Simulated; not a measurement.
The numbers come from plane-wave PAW DFT: PBE, no spin polarisation, 420 eV, 8×8×8 Γ-centred k points, fermi-dirac occupations (width 0.1 eV). Nothing was relaxed.

Computed maps in the lattice plane spanned by b (left to right, 5.14 Å, 16 points from zero) and c (bottom to top, 6.49 Å, 20 points from zero), 67° apart, at height 0.221 along a. The fields are smooth PAW ones with compensation charges, not the true ones near nuclei.

Valence density. Digits on a logarithmic scale: 0 up to 0.03 e/Å³, each further digit a factor of 1.6, 9 from 1.3 e/Å³ up:
```
9999985433333357
9999997544444446
8999997544555445
6899997545666555
4679986545677654
4456665444577765
4334444334566665
3333333333445554
3323343332334444
2223456543223333
2234678875322222
1235799997532122
1225799999742211
1224799999863221
2223589999974222
2223468999974322
4433346788864333
5554434566654344
7887543334433346
9999864333333357
```

ELF. Ten even steps from '0' (0.01) to '9' (0.85):
```
5676543322222333
4688653323333333
3567653223333322
2455553223333322
2234443222333332
2333333323334333
3333333333333333
3322222223333333
3211111111233333
2101245420123333
2102799984101222
1003999999400122
1103996269930122
2102895007971012
2211599316982012
2221169989982112
3332115999961123
3333311367631133
4443331111111233
4555433211111233
```

The cell is LaHg2. Which atoms lie within 0.2 Å of this plane, and where (fractions of b and c)?

Hg at (0.16, 0.89), La at (0.46, 0.29). The whole cell:
```
Hg La
1.0
    -2.56782    4.18088    4.25445
     5.13564    0.00000    0.00000
     2.56782    4.18088   -4.25445
Hg La
4 2
Direct
  0.22100 0.16400 0.89300
  0.60700 0.16400 0.27900
  0.77900 0.83600 0.10700
  0.39300 0.83600 0.72100
  0.79400 0.54400 0.70600
  0.20600 0.45600 0.29400
```

Origin: a known structure type with other elements, at an estimated volume, so it need not be a known compound. Caveats: f levels without a U or exact exchange are poorly placed.

Time and hardware: the run behind this (6 atoms in its input) took 1.8 min of wall time on one thread (processor not recorded). The program was a development build.
